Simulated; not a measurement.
V started in the widest void in zincblende SiC, 65 atoms, charge +3

Level of theory: DFT, PBEsol, PAW, plane waves.

Command:

```sh
dft run in.yaml --threads 7 --pin off --max-ram 13300MiB --runs-dir r --events-out ev --progress --plain
```

The input less its lattice and atoms:

```yaml
crystal:
  symmetry: { detect: false }
kpoints:
  mp_grid: { grid: [1, 1, 1], shift: [0.25, 0.25, 0.25] }
hamiltonian:
  xc: pbesol
total_charge: 3
scf:
  occupations: { method: fermi_dirac, width: 0.01 }
relax:
  f_tol: 0.03
  max_steps: 80
  escape_saddle: false
  adjacent_minimum: "off"
output:
  forces: true
  eigenvalues: true
  populations: true
  charged_corrections: { epsilon: 9.7 }
```

Start:

```xyz
65
Lattice="8.7137 0.0000 0.0000 0.0000 8.7137 0.0000 0.0000 0.0000 8.7137" Properties=species:S:1:pos:R:3 pbc="T T T"
Si    8.6971    8.6917    0.0126
Si    0.0186    8.6990    4.3563
Si    0.0303    4.3560    0.0147
Si    8.6952    4.3301    4.3631
Si    4.3751    0.0074    8.7089
Si    4.3556    0.0242    4.3474
Si    4.3559    4.3486    0.0392
Si    4.3966    4.3702    4.3686
Si    2.1705    2.1657    0.0398
Si    2.2126    2.1554    4.3478
Si    2.1707    6.5002    8.7102
Si    2.1567    6.5577    4.4189
Si    6.5250    2.1512    8.6979
Si    6.5251    2.2045    4.3429
Si    6.5588    6.5785    0.0103
Si    6.5453    6.5127    4.3375
Si    2.1914    8.7087    2.1932
Si    2.1716    8.7025    6.5366
Si    2.1664    4.3685    2.1588
Si    2.1392    4.3744    6.5285
Si    6.5254    8.7127    2.1804
Si    6.5194    8.7126    6.5248
Si    6.5428    4.3614    2.1805
Si    6.5215    4.3399    6.5224
Si    0.0162    2.1969    2.1594
Si    0.0147    2.1569    6.5608
Si    8.7023    6.5567    2.2014
Si    8.6722    6.5258    6.5152
Si    4.3435    2.1594    2.1777
Si    4.3472    2.1555    6.4754
Si    4.3920    6.5610    2.1488
Si    4.4012    6.5162    6.5622
C     1.0901    1.0835    1.0541
C     1.0485    1.1061    5.4628
C     1.1011    5.4580    1.0859
C     1.0617    5.4177    5.4517
C     5.4185    1.0841    1.1039
C     5.4395    1.0986    5.4376
C     5.4329    5.4308    1.0915
C     5.4673    5.4320    5.4565
C     3.2545    3.2394    1.0856
C     3.2708    3.3094    5.4170
C     3.2815    7.6451    1.1099
C     3.2854    7.6197    5.4209
C     7.6494    3.2601    1.0797
C     7.6590    3.3085    5.4907
C     7.6482    7.6230    1.0808
C     7.6225    7.6325    5.4603
C     3.2697    1.0917    3.2670
C     3.2694    1.0914    7.6475
C     3.2629    5.4515    3.2547
C     3.2954    5.4298    7.6049
C     7.6520    1.1234    3.2550
C     7.6156    1.0944    7.6330
C     7.6387    5.4314    3.2683
C     7.6572    5.4122    7.6164
C     1.0988    3.2811    3.2541
C     1.1093    3.2399    7.6157
C     1.1151    7.6345    3.2589
C     1.1003    7.6435    7.6007
C     5.4584    3.2956    3.3042
C     5.4546    3.2712    7.5897
C     5.4478    7.6270    3.2227
C     5.4313    7.6235    7.6047
V     4.3436    4.3563    6.5580
```

Steps:

```tsv
step	energy less the first (eV)	largest force component (eV/Å)
start	0.000	6.893
1	-3.660	3.070
2	-4.535	1.221
3	-4.674	0.505
4	-4.782	0.148
5	-4.787	0.106
6	-4.788	0.064
7	-4.789	0.011
```

A structure on the way, about -4.54 eV from the start:

```
Si C V
1.0
     8.71371    0.00000    0.00000
     0.00000    8.71371    0.00000
     0.00000    0.00000    8.71371
Si C V
32 32 1
Direct
  0.00073 0.00047 0.00173
  0.00156 0.00148 0.49828
  0.99819 0.50027 0.00392
  0.99856 0.49993 0.49673
  0.50044 0.99748 0.00441
  0.50019 0.99828 0.49654
  0.50289 0.50174 0.01774
  0.51230 0.51234 0.47128
  0.24849 0.24789 0.00056
  0.24487 0.24567 0.49317
  0.24556 0.75664 0.00478
  0.24887 0.75016 0.49869
  0.75669 0.24565 0.00445
  0.75116 0.24861 0.49858
  0.75205 0.75116 0.00162
  0.75736 0.75644 0.49413
  0.24884 0.00061 0.25057
  0.24739 0.99831 0.74935
  0.24741 0.50001 0.24932
  0.21740 0.50691 0.75814
  0.75266 0.00104 0.24989
  0.75451 0.99723 0.75005
  0.75441 0.50009 0.24911
  0.76489 0.50557 0.74983
  0.00050 0.24894 0.25019
  0.99851 0.24732 0.74950
  0.00156 0.75234 0.24976
  0.99832 0.75406 0.75012
  0.50052 0.24705 0.24930
  0.50766 0.21672 0.75832
  0.50011 0.75401 0.24894
  0.50553 0.76335 0.74928
  0.12531 0.12516 0.12603
  0.12658 0.12611 0.62598
  0.12546 0.62500 0.12460
  0.11902 0.62862 0.62182
  0.62533 0.12502 0.12438
  0.62922 0.11862 0.62152
  0.62787 0.62776 0.12860
  0.62957 0.62770 0.61430
  0.37442 0.37386 0.12612
  0.37593 0.37259 0.63028
  0.37521 0.87574 0.12650
  0.37510 0.87507 0.62476
  0.87565 0.37527 0.12604
  0.87532 0.37451 0.62452
  0.87611 0.87587 0.12581
  0.87736 0.87683 0.62415
  0.37663 0.12502 0.37519
  0.37190 0.11803 0.87957
  0.37207 0.62823 0.37040
  0.36665 0.62430 0.87523
  0.87623 0.12555 0.37516
  0.87529 0.12397 0.87414
  0.87646 0.62520 0.37345
  0.87776 0.62767 0.87757
  0.12491 0.37638 0.37478
  0.11862 0.37120 0.87958
  0.12597 0.87599 0.37559
  0.12431 0.87518 0.87444
  0.62855 0.37168 0.37061
  0.62578 0.36810 0.87422
  0.62549 0.87590 0.37357
  0.62759 0.87693 0.87759
  0.49647 0.49765 0.74672
```

End:

```
Si C V
1.0
     8.71371    0.00000    0.00000
     0.00000    8.71371    0.00000
     0.00000    0.00000    8.71371
Si C V
32 32 1
Direct
  0.00071 0.00031 0.00123
  0.00077 0.00041 0.49845
  0.00016 0.49945 0.00324
  0.00019 0.49978 0.49653
  0.49986 0.99983 0.00323
  0.50020 0.99982 0.49652
  0.50290 0.50240 0.01955
  0.50755 0.50726 0.47243
  0.24908 0.24871 0.00062
  0.24625 0.24579 0.49550
  0.24615 0.75428 0.00392
  0.24920 0.75058 0.49880
  0.75475 0.24578 0.00391
  0.75095 0.24886 0.49882
  0.75182 0.75144 0.00139
  0.75481 0.75435 0.49580
  0.24901 0.00011 0.25012
  0.24715 0.99972 0.74963
  0.24718 0.49980 0.24977
  0.22254 0.50531 0.75577
  0.75174 0.00048 0.25033
  0.75365 0.99988 0.74922
  0.75362 0.49938 0.25007
  0.76991 0.50282 0.75229
  0.00054 0.24861 0.25018
  0.00009 0.24674 0.74962
  0.00085 0.75135 0.25031
  0.00022 0.75327 0.74924
  0.50021 0.24677 0.24977
  0.50594 0.22223 0.75611
  0.49982 0.75323 0.25007
  0.50324 0.76957 0.75219
  0.12553 0.12514 0.12548
  0.12521 0.12482 0.62516
  0.12548 0.62462 0.12509
  0.12069 0.62806 0.62140
  0.62505 0.12511 0.12510
  0.62839 0.12039 0.62141
  0.62853 0.62813 0.12883
  0.62578 0.62524 0.61887
  0.37455 0.37414 0.12719
  0.37277 0.37257 0.62373
  0.37550 0.87546 0.12554
  0.37462 0.87737 0.62402
  0.87592 0.37506 0.12562
  0.87778 0.37425 0.62405
  0.87615 0.87577 0.12571
  0.87631 0.87594 0.62479
  0.37564 0.12462 0.37442
  0.37162 0.12009 0.87839
  0.37167 0.62812 0.37041
  0.36971 0.62474 0.87390
  0.87588 0.12531 0.37520
  0.87566 0.12488 0.87440
  0.87579 0.62468 0.37481
  0.87916 0.62831 0.87819
  0.12508 0.37525 0.37449
  0.12044 0.37126 0.87837
  0.12567 0.87551 0.37517
  0.12531 0.87523 0.87440
  0.62844 0.37132 0.37046
  0.62538 0.36926 0.87399
  0.62511 0.87538 0.37485
  0.62868 0.87878 0.87815
  0.49565 0.49531 0.74534
```

The run converged.

Time: 39 s of wall time on 7 threads of a Neoverse-V2 processor, on a host shared with other runs; peak host memory 1.3 GiB.

How much energy did the relaxation gain, and which atom moved most?

4.79 eV in 7 steps, from a start with small random displacements (neighbours that lie too close to an added atom are first pushed off); atom 8 (Si) moved 0.26 Å, the median atom 0.04 Å (drift of the whole cell removed).

The run had no spin, and a state with a moment may lie lower. The one k point has no symmetry partners, which can distort the end along one axis.
